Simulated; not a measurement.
**Which of these structures of EuO lies lowest?**

The calculation used an electronic-structure code, DFT, PBE, all-electron LAPW, scalar-relativistic.

Each cell is taken as listed (from a database or a relaxation; residual pressures are under 0.6 GPa and forces under 0.08 eV/Å), on meshes of about 0.2 Å⁻¹ spacing; energies are extrapolated to zero smearing, with no zero-point or thermal terms. Other structures, the observed one among them, may be missing from this set and lie lower. All runs are spin-polarised from parallel starts; other orders weren't tried.

Semilocal functionals without a Hubbard term describe localised f shells poorly; where the shell is localised, the real material differs.

No spin–orbit coupling, which matters for the heavy atoms here.

(1) Order the structures by energy per atom, lowest first, and give the differences.
A.
```
Eu O
1.0
     0.00000    2.73259    2.73259
     2.73259    0.00000    2.73259
     2.73259    2.73259    0.00000
Eu O
1 1
Direct
  0.00000 0.00000 0.00000
  0.25000 0.25000 0.25000
```
(zincblende type, relaxed by us; 11×11×11 mesh on the primitive cell, smearing 0.08 eV, P = 0.1 GPa, final moment 3.48 μB/atom)
B.
```cif
data_structure
_symmetry_space_group_name_H-M 'Fm-3m'
_symmetry_Int_Tables_number 225
_cell_length_a 5.0608
_cell_length_b 5.0608
_cell_length_c 5.0608
_cell_angle_alpha 90.000
_cell_angle_beta 90.000
_cell_angle_gamma 90.000
_cell_volume 129.61
loop_
_atom_site_label
_atom_site_type_symbol
_atom_site_symmetry_multiplicity
_atom_site_Wyckoff_symbol
_atom_site_fract_x
_atom_site_fract_y
_atom_site_fract_z
_atom_site_occupancy
Eu1 Eu 4 a 0.00000 0.00000 0.00000 1
O1 O 4 b 0.50000 0.00000 0.00000 1
```
(rocksalt type, relaxed by us; 14×14×14 mesh on the primitive cell, smearing 0.05 eV, P = 0.2 GPa, final moment 3.47 μB/atom)

## Answers

(1) B (0 meV/atom), A (48 meV/atom).

Of two timed runs behind this (inputs of 2 atoms), the shorter took 83 s of wall time and the longer 2.3 min, on one thread (processor not recorded). The program was a development build.
